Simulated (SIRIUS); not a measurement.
# GePd: single point with PBE

Crystal: GePd.

```
Ge Pd
1.0
     3.17167    0.00000    0.00000
     0.00000    3.17167    0.00000
     0.00000    0.00000    3.17167
Ge Pd
1 1
Direct
  0.00000 0.00000 0.00000
  0.50000 0.50000 0.50000
```

The cell was built by a generator and needn't be a form met in nature.

| Item | Value |
| --- | --- |
| Program | SIRIUS 7.10.0 |
| Task | single point |
| Functional | PBE |
| Potentials or basis | PseudoDojo 0.4.1 PBE standard (scalar relativistic) |
| Cutoff | 1127 eV |
| Density cutoff | 4507 eV |
| k mesh | 8 × 8 × 8 |
| Occupations | fermi-dirac, width 0.05 eV |
| Spin | no spin polarisation |

```
Pressure               : 0.3 GPa
Band gap on the k mesh : none (metal or under the smearing width)
```

Run time: 58 s on 1 thread of Arm Neoverse V1, with other jobs on the host, peak memory 0.39 GiB.

Caveat: this set's palladium file may shift the pressure by some GPa.
